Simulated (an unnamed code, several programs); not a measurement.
Ga2BiP, ordered on the zincblende lattice (R3m) with 4 atoms a cell, relaxed with PBE in the unnamed code (plane waves, PAW): space group R3m (No. 160), trigonal; a = 4.206 Å, c = 21.025 Å in the conventional setting, 26.85 Å³ an atom. Around P lie 4 Ga at 2.38–2.52 Å; around Bi lie 4 Ga at 2.69–2.80 Å; around Ga lie 3 P at 2.52 Å and 1 Bi at 2.80 Å; around Ga lie 1 P at 2.38 Å and 3 Bi at 2.69 Å. The cell was then scaled with its shape and fractional coordinates held, which makes it stiffer than a relaxed compression. Computed, not measured; no magnetism was allowed, and whether the structure is a known phase isn't checked.

```
V (Å³/atom)  E (meV/atom)
     25.236         16.67
     26.847          0.00
     27.652          3.53
     28.458         13.29
```

Problem. Pass a cubic E = c₀ + c₁u + c₂u² + c₃u³, with u = V − 27.048 Å³, through these points.

Solution. c₀ = 0.23, c₁ = +2.272, c₂ = 5.528, c₃ = -0.4045 (meV and Å³).

Problem. Where is the minimum, and what bulk modulus follows?

Solution. dE/du = 0 at u = -0.201, so V₀ = 26.85 Å³. B = V₀ d²E/dV² = 26.85 × (2c₂ + 6c₃u) = 26.85 × 11.544 = 310 meV/Å³, and 1 meV/Å³ is 0.16022 GPa: 50 GPa. A third-order Birch-Murnaghan fit to all five points gives 26.85 Å³ and 49 GPa.

Problem. Predict the energy and the pressure at the withheld volume, 26.042 Å³.

Solution. With u = -1.006: E ≈ 3.95 meV and P = −dE/dV ≈ +1.61 GPa. The run gives 3.93 meV and, from its stress, +1.61 GPa.

Time and hardware: 5 of the runs behind this (PBE single point; inputs of 4 atoms) needed 4 to 4.6 s of wall time each (median 4.3 s), on 2 threads of Arm Neoverse V2. Launch command: `dft run input.yaml --threads 2 --pin off --max-ram 2764MiB --backend cpu --events-out ev --progress --plain --runs-dir out`. The hosts were shared, and the unnamed code was a development build.
